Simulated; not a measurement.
# Is this CsH structure a true minimum?

It comes from a database structure that was distorted and then relaxed.

Method: DFT PBE, scalar-relativistic, plane waves, PAW. Plane waves to 420 eV, a k mesh through Γ of 6×6×4 on the computed 6-atom cell and Gaussian smearing (0.02 eV); no spin polarisation.

The cell below (6 atoms, space group Fm-3m (No. 225) when read loosely, R-3m at 0.01 Å) is relaxed within its symmetry.

```
Cs H
1.0
     4.55284    0.00000    0.00000
    -2.27642    3.94288    0.00000
     0.00000    0.00000   11.12149
Cs H
3 3
Direct
  0.66601 0.66601 0.50000
  0.33399 0.00000 0.16667
  0.00000 0.33399 0.83333
  0.00000 0.33353 0.33333
  0.66647 0.66647 0.00000
  0.33353 0.00000 0.66667
```

For the test a repeat of it with 12 atoms (edges 4.55, 7.89, 11.12 Å) was strained at random (σ = 1.5 % a component), the atoms were moved at random (σ = 0.05 Å), and all was relaxed again on a coarse 4×2×2 mesh (in the run’s order of axes) with 0.10 eV smearing, with no symmetry imposed.

Question: What happens?

Answer: It returns, within 1 meV/atom of the unmoved cell on that mesh and with the same symmetry when read at 0.1 Å (P1 at 0.01 Å, so small strains and shifts remain). No instability shows in this cell; modes of other wave vectors, which need another repeat, aren't tested.

Wall time of the runs, where recorded: PBE single point (12 atoms), 22 s; PBE cell relaxation (2 runs, 6 to 12 atoms), 81 s to 1.9 min each. They ran on one thread of Arm Neoverse N1. The times give a sense of scale, and aren't a controlled comparison. The hosts were shared, and the program was a development build.
